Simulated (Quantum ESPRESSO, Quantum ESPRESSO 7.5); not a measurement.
# 2H-MoS2, 1 layer against a metal electrode: a series in the charge of the slab

What law, if any, do the results for 2H-MoS2, 1 layer against a metal electrode follow against the charge of the slab?

Method: plane-wave DFT, PBE, GBRV ultrasoft pseudopotentials (geometry by pw.x at PBE-D3(BJ), GBRV ultrasoft), in Quantum ESPRESSO 7.5.

## (1) The starting structure

The cell holds 3 atoms: 2 S and 1 Mo. Cell: a = 3.180 Å, b = 3.180 Å, c = 19.263 Å, α = 90.0°, β = 90.0°, γ = 120.0°. It derives from MoS2. Vacuum lies along c.

Set-up: The slab is relaxed neutral under PBE-D3(BJ), then held. ESM with bc3: vacuum below and a metal electrode about 6 Å above the top atoms. Fermi-Dirac smearing of 0.004 Ry and a dense mesh. Charges are set per cell from the starting area.

Members 2, 3, 4.5, 6, 7 and 8 took the same steps and show in the table alone.

## (2) Relaxing cell and ions of the reference

What the set-up leaves free in this member is relaxed.

ref.relax.in reads:

```
&control
  prefix = 'ref.relax'
  outdir = './out'
  pseudo_dir = './pseudo'
  nstep = 80
  forc_conv_thr = 0.0004
  calculation = 'vc-relax'
  etot_conv_thr = 1e-06
/
&system
  ibrav = 0
  nat = 3
  ntyp = 2
  ecutwfc = 50
  ecutrho = 250
  vdw_corr = 'grimme-d3'
  dftd3_version = 4
  occupations = 'smearing'
  smearing = 'fd'
  degauss = 0.004
/
&electrons
  conv_thr = 1e-09
  mixing_beta = 0.4
  electron_maxstep = 120
  mixing_mode = 'plain'
/
&ions
/
&cell
  cell_dofree = '2Dxy'
  press_conv_thr = 0.3
/
ATOMIC_SPECIES
  S   32.0600  s_pbe_v1.4.uspp.F.UPF
  Mo  95.9500  mo_pbe_v1.uspp.F.UPF
CELL_PARAMETERS angstrom
  3.18000000000000 0.00000000000000 0.00000000000000
  -1.59000000000000 2.75396078403451 0.00000000000000
  0.00000000000000 0.00000000000000 19.26259773799958
ATOMIC_POSITIONS crystal
  S   0.333333333300 0.666666666700 0.415312623396
  Mo  0.000000000000 0.000000000000 0.500000000000
  S   0.333333333300 0.666666666700 0.584687376604
K_POINTS automatic
  12 12 1 0 0 0
```

Started as:

```sh
$ OMP_NUM_THREADS=1 mpirun -n 4 pw.x -nk 4 -in ref.relax.in > ref.relax.out
```

What it wrote:

```text
Program PWSCF v.7.5 starts
[citation notice left out]

     Parallel version (MPI & OpenMP), running on       4 processor cores
     Number of MPI processes:                 4
     Threads/MPI process:                     1

     MPI processes distributed on     1 nodes
[...]
Current dimensions of program PWSCF are:
     Max number of different atomic species (ntypx) = 10
     Max number of k-points (npk) =  40000
     Max angular momentum in pseudopotentials (lmaxx) =  4
     Message from routine setup:
     using ibrav=0 with symmetry is DISCOURAGED, use correct ibrav instead

     K-points division:     npool     =       4
     Subspace diagonalization in iterative solution of the eigenvalue problem:
     a serial algorithm will be used

     G-vector sticks info
     --------------------
     sticks:   dense  smooth     PW     G-vecs:    dense   smooth      PW
     Sum         625     499    151                75807    54601    9073

     Using Slab Decomposition

     bravais-lattice index     =            0
     lattice parameter (alat)  =       6.0093  a.u.
     unit-cell volume          =    1138.4038 (a.u.)^3
     number of atoms/cell      =            3
     number of atomic types    =            2
     number of electrons       =        26.00
     number of Kohn-Sham states=           17
     kinetic-energy cutoff     =      50.0000  Ry
     charge density cutoff     =     250.0000  Ry
     scf convergence threshold =      1.0E-09
     mixing beta               =       0.4000
     number of iterations used =            8  plain     mixing
     energy convergence thresh.=      1.0E-06
     force convergence thresh. =      4.0E-04
     press convergence thresh. =      3.0E-01
     Exchange-correlation= SLA  PW   PBE  PBE
                           (   1   4   3   4   0   0   0)
     nstep                     =           80

     celldm(1)=   6.009329  celldm(2)=   0.000000  celldm(3)=   0.000000
     celldm(4)=   0.000000  celldm(5)=   0.000000  celldm(6)=   0.000000

     crystal axes: (cart. coord. in units of alat)
               a(1) = (   1.000000   0.000000   0.000000 )
               a(2) = (  -0.500000   0.866025   0.000000 )
               a(3) = (   0.000000   0.000000   6.057421 )

     reciprocal axes: (cart. coord. in units 2 pi/alat)
               b(1) = (  1.000000  0.577350 -0.000000 )
               b(2) = (  0.000000  1.154701  0.000000 )
               b(3) = (  0.000000 -0.000000  0.165087 )

     PseudoPot. # 1 for S  read from file:
     ./pseudo/s_pbe_v1.4.uspp.F.UPF
     Pseudo is Ultrasoft + core correction, Zval =  6.0
     Generated by new atomic code, or converted to UPF format
     Using radial grid of  907 points,  6 beta functions with:
                l(1) =   0
                l(2) =   0
                l(3) =   1
                l(4) =   1
                l(5) =   2
                l(6) =   2
     Q(r) pseudized with  8 coefficients,  rinner =    1.300   1.300   1.300
                                                       1.300   1.300

     PseudoPot. # 2 for Mo read from file:
     ./pseudo/mo_pbe_v1.uspp.F.UPF
     Pseudo is Ultrasoft + core correction, Zval = 14.0
     Generated by new atomic code, or converted to UPF format
     Using radial grid of  889 points,  6 beta functions with:
                l(1) =   0
                l(2) =   0
                l(3) =   1
                l(4) =   1
                l(5) =   2
                l(6) =   2
     Q(r) pseudized with  6 coefficients,  rinner =    1.000   1.000   1.000
                                                       1.000   1.000

     atomic species   valence    mass     pseudopotential
     S                 6.00    32.06000     S ( 1.00)
     Mo               14.00    95.95000     Mo( 1.00)

     12 Sym. Ops. (no inversion) found

   Cartesian axes

     site n.     atom                  positions (alat units)
         1        S      tau(   1) = (  -0.0000000   0.5773503   2.5157233  )
         2        Mo     tau(   2) = (   0.0000000   0.0000000   3.0287103  )
         3        S      tau(   3) = (  -0.0000000   0.5773503   3.5416974  )

     --------------------------------------------
     DFT-D3 Dispersion Correction (3-body terms):
     --------------------------------------------
       Reference C6 values for interpolation:

         atom   Coordination number   C6
         S          0.000           268.01
         S          0.995           261.99
         S          1.990           251.62
         Mo         0.000          1691.79
         Mo         1.942          1004.01
         Mo        11.056           674.22

       Values used:

         atom   Coordination number  R0_AB[au]  C6      C8
         S          3.605            3.128    251.62  12327.25
         Mo         9.912            3.547    674.22  77634.20
         S          3.605            3.128    251.62  12327.25

         Molecular C6 ( Ry / a.u.^6 ) =      3323.66

     number of k points=    19  Fermi-Dirac smearing, width (Ry)=  0.0040
                       cart. coord. in units 2pi/alat
        k(    1) = (   0.0000000   0.0000000   0.0000000), wk =   0.0138889
        k(    2) = (   0.0000000   0.0962250   0.0000000), wk =   0.0833333
        k(    3) = (   0.0000000   0.1924501   0.0000000), wk =   0.0833333
        k(    4) = (   0.0000000   0.2886751   0.0000000), wk =   0.0833333
        k(    5) = (   0.0000000   0.3849002   0.0000000), wk =   0.0833333
        k(    6) = (   0.0000000   0.4811252   0.0000000), wk =   0.0833333
        k(    7) = (   0.0000000  -0.5773503   0.0000000), wk =   0.0416667
        k(    8) = (   0.0833333   0.1443376   0.0000000), wk =   0.0833333
        k(    9) = (   0.0833333   0.2405626   0.0000000), wk =   0.1666667
        k(   10) = (   0.0833333   0.3367877   0.0000000), wk =   0.1666667
[...]
k(   19) = (   0.3333333   0.5773503   0.0000000), wk =   0.0277778

     Dense  grid:    75807 G-vectors     FFT dimensions: (  32,  32, 192)

     Smooth grid:    54601 G-vectors     FFT dimensions: (  27,  27, 180)

     Estimated max dynamical RAM per process >     126.99 MB

     Estimated total dynamical RAM >     452.43 MB

     Initial potential from superposition of free atoms

     starting charge      25.9989, renormalised to      26.0000

     negative rho (up, down):  2.487E-03 0.000E+00
     Starting wfcs are   21 randomized atomic wfcs

     total cpu time spent up to now is        3.7 secs

     per-process dynamical memory:    69.6 Mb

     Self-consistent Calculation

[...]
total cpu time spent up to now is       66.5 secs

     per-process dynamical memory:    74.4 Mb

     Self-consistent Calculation

     iteration #  1     ecut=    50.00 Ry     beta= 0.40
     Davidson diagonalization with overlap
     ethr =  1.00E-06,  avg # of iterations =  8.0

     negative rho (up, down):  2.422E-03 0.000E+00

     total cpu time spent up to now is       70.7 secs

     total energy              =    -187.80110991 Ry
     estimated scf accuracy    <       0.00063471 Ry

[...]
iteration #  9     ecut=    50.00 Ry     beta= 0.40
[...]
negative rho (up, down):  2.414E-03 0.000E+00

[...]
End of self-consistent calculation

[...]
the Fermi energy is     0.2034 ev

!    total energy              =    -187.80135350 Ry
     estimated scf accuracy    <          1.5E-10 Ry
     smearing contrib. (-TS)   =      -0.00000000 Ry
     internal energy E=F+TS    =    -187.80135350 Ry

     The total energy is F=E-TS. E is the sum of the following terms:
     one-electron contribution =   -1067.72079520 Ry
     hartree contribution      =     534.53130396 Ry
     xc contribution           =     -36.28648035 Ry
     ewald contribution        =     381.74370646 Ry
     DFT-D3 Dispersion         =      -0.06908837 Ry

     convergence has been achieved in   9 iterations

     negative rho (up, down):  2.414E-03 0.000E+00

     Forces acting on atoms (cartesian axes, Ry/au):

     atom    1 type  1   force =    -0.00000000    0.00000000    0.00868998
     atom    2 type  2   force =     0.00000000    0.00000000    0.00000000
     atom    3 type  1   force =     0.00000000    0.00000000   -0.00868998

     Total force =     0.012289     Total SCF correction =     0.000005

     Computing stress (Cartesian axis) and pressure

     negative rho (up, down):  2.414E-03 0.000E+00
          total   stress  (Ry/bohr**3)                   (kbar)     P=       -4.62
  -0.00002372  -0.00000000   0.00000000           -3.49       -0.00        0.00
  -0.00000000  -0.00002372   0.00000000           -0.00       -3.49        0.00
   0.00000000   0.00000000  -0.00004688            0.00        0.00       -6.90

     Energy error            =      2.6E-03 Ry
     Gradient error          =      8.7E-03 Ry/Bohr
     Cell gradient error     =      3.5E+00 kbar

     number of scf cycles    =   3
     number of bfgs steps    =   2

     enthalpy           old  =    -187.7987588073 Ry
     enthalpy           new  =    -187.8013535010 Ry

     CASE: enthalpy          _new < enthalpy          _old

     new trust radius        =       0.0212728532 bohr
     new conv_thr            =       0.0000000002 Ry

     new unit-cell volume =   1119.47314 a.u.^3 (   165.88880 Ang^3 )
     density =      1.60229 g/cm^3

CELL_PARAMETERS (angstrom)
   3.153448872   0.000000000   0.000000000
  -1.576724436   2.730966832   0.000000000
   0.000000000   0.000000000  19.262597738

ATOMIC_POSITIONS (crystal)
S                0.3333333333        0.6666666667        0.4187291747
Mo               0.0000000000        0.0000000000        0.5000000000
S                0.3333333333        0.6666666667        0.5812708253

[...]
NEW-OLD atomic charge density approx. for the potential
     New effective cutoffs (rho, wfc):  254.21   50.84

     negative rho (up, down):  2.391E-03 0.000E+00

     total cpu time spent up to now is       96.4 secs

     per-process dynamical memory:    74.4 Mb

[...]
!    total energy              =    -187.80156299 Ry
[...]
Total force =     0.000869     Total SCF correction =     0.000034
[...]
number of bfgs steps    =   3
[...]
new trust radius        =       0.0013945689 bohr
[...]
!    total energy              =    -187.80156398 Ry
[...]
Total force =     0.000006     Total SCF correction =     0.000001
[...]
Self-consistent Calculation

     iteration #  1     ecut=    50.00 Ry     beta= 0.40
     Davidson diagonalization with overlap
     ethr =  1.00E-06,  avg # of iterations = 12.3

     negative rho (up, down):  2.504E-03 0.000E+00

     total cpu time spent up to now is      160.9 secs

     total energy              =    -187.77406253 Ry
     estimated scf accuracy    <       0.13178203 Ry

[...]
iteration # 13     ecut=    50.00 Ry     beta= 0.40
[...]
negative rho (up, down):  2.503E-03 0.000E+00

[...]
End of self-consistent calculation

          k = 0.0000 0.0000 0.0000 (  6741 PWs)   bands (ev):

   -61.5414 -35.6941 -35.4552 -35.4552 -14.8549 -13.5431  -6.3682  -3.2609
    -3.2609  -2.5345  -2.1359  -2.1359  -0.7594   2.1577   2.1577   2.3978
     2.3978

          k =-0.0000 0.0970 0.0000 (  6713 PWs)   bands (ev):

   -61.5386 -35.6886 -35.4832 -35.4615 -14.7485 -13.4988  -6.2472  -3.4961
    -3.1500  -2.9890  -2.3046  -1.8462  -0.8030   2.0192   2.1003   2.2781
     2.3409

          k =-0.0000 0.1941 0.0000 (  6703 PWs)   bands (ev):

   -61.5309 -35.6735 -35.5590 -35.4788 -14.4460 -13.3731  -5.9431  -4.0349
    -3.6395  -2.8410  -2.7010  -1.7738  -1.0179   1.6299   1.9608   2.0021
     2.7580

          k =-0.0000 0.2911 0.0000 (  6680 PWs)   bands (ev):

   -61.5204 -35.6612 -35.6529 -35.5023 -13.9972 -13.1880  -5.7252  -4.4942
    -4.3074  -3.1442  -2.4092  -2.0371  -1.4393   1.4876   1.7338   2.2857
     3.1837

          k =-0.0000 0.3881 0.0000 (  6670 PWs)   bands (ev):

   -61.5098 -35.7619 -35.6321 -35.5257 -13.4918 -12.9840  -5.9761  -4.9278
    -4.5976  -3.5165  -2.3504  -1.9809  -1.6821   1.6026   1.6755   2.7722
     3.4878

          k =-0.0000 0.4851 0.0000 (  6676 PWs)   bands (ev):

   -61.5021 -35.8346 -35.6169 -35.5428 -13.0690 -12.8196  -6.3653  -5.3832
    -4.7100  -3.7580  -2.5481  -1.6889  -1.4977   1.6245   1.9885   3.1218
     3.6503

[...]
the Fermi energy is     0.2111 ev

!    total energy              =    -187.80154193 Ry
     estimated scf accuracy    <          3.1E-12 Ry
     smearing contrib. (-TS)   =      -0.00000000 Ry
     internal energy E=F+TS    =    -187.80154192 Ry

     The total energy is F=E-TS. E is the sum of the following terms:
     one-electron contribution =   -1073.20708629 Ry
     hartree contribution      =     537.28219181 Ry
     xc contribution           =     -36.30937628 Ry
     ewald contribution        =     384.50218269 Ry
     DFT-D3 Dispersion         =      -0.06945385 Ry

     convergence has been achieved in  13 iterations

     negative rho (up, down):  2.503E-03 0.000E+00

     Forces acting on atoms (cartesian axes, Ry/au):

     atom    1 type  1   force =     0.00000000    0.00000000   -0.00000083
     atom    2 type  2   force =     0.00000000    0.00000000    0.00000000
     atom    3 type  1   force =     0.00000000    0.00000000    0.00000083

     Total force =     0.000001     Total SCF correction =     0.000002
     SCF correction compared to forces is large: reduce conv_thr to get better values

     Computing stress (Cartesian axis) and pressure

     negative rho (up, down):  2.503E-03 0.000E+00
          total   stress  (Ry/bohr**3)                   (kbar)     P=       -0.09
  -0.00000047   0.00000000  -0.00000000           -0.07        0.00       -0.00
  -0.00000000  -0.00000047   0.00000000           -0.00       -0.07        0.00
   0.00000000  -0.00000000  -0.00000098            0.00       -0.00       -0.14

[...]
=------------------------------------------------------------------------------=
   JOB DONE.
=------------------------------------------------------------------------------=
[...]
```

The job ended after 3.3 min (4 MPI ranks of Intel Xeon at 2.70GHz, shared host; peak memory 0.65 GiB).

Relaxation path:

| step | energy less that of the first step (eV) | largest force (eV/Å) | volume (Å³) |
| --- | --- | --- | --- |
| 1 | 0.0000 | 1.2622 | 168.69 |
| 2 | -0.0645 | 0.7913 | 167.59 |
| 3 | -0.0998 | 0.2234 | 166.37 |
| 4 | -0.1027 | 0.0158 | 165.89 |
| 5 | -0.1027 | 0.0001 | 165.92 |
| 6 | -0.1024 | 0.0000 | 165.92 |

| cell as run | before | after | change |
| --- | --- | --- | --- |
| a (Å) | 3.180 | 3.154 | -0.8 % |
| b (Å) | 3.180 | 3.154 | -0.8 % |

The atoms that moved most (Å, along periodic axes as changes of fractional coordinates times the final cell, across vacuum about the mean position):

| atom | dx | dy | dz | length |
| --- | --- | --- | --- | --- |
| S1 | 0.000 | 0.000 | 0.065 | 0.065 |
| S3 | 0.000 | 0.000 | -0.065 | 0.065 |

The relaxed structure:

```xyz
3
Lattice="3.1537 0.0000 0.0000 -1.5769 2.7312 0.0000 0.0000 0.0000 19.2626" Properties=species:S:1:pos:R:3
S     0.0000    1.8208    8.0651
Mo    0.0000    0.0000    9.6313
S     0.0000    1.8208   11.1975
```

 The last row is no step: it is a fresh SCF in the final cell with a new plane-wave basis, +0 meV from the row before.

This step gave:

```
free energy  : -2555.1701 eV
Fermi energy : 0.2111 eV
```

[end of part 1 of 3]

[Logs are printed without paths, hosts, clocks, repeated set-up lines and the standing remarks that a program may print on its own settings, such as how far it seeks lower states.]

[Hosts, paths, dates, database ids (printed as entryN), source tags and the programs' standing remarks are cut or masked in the printed files.]

[Maps of the electrostatic potential energy from the unnamed code leave out the sawtooth potential of an applied field or a dipole correction, so their vacuum need not be flat; planar profiles and work functions include it.]
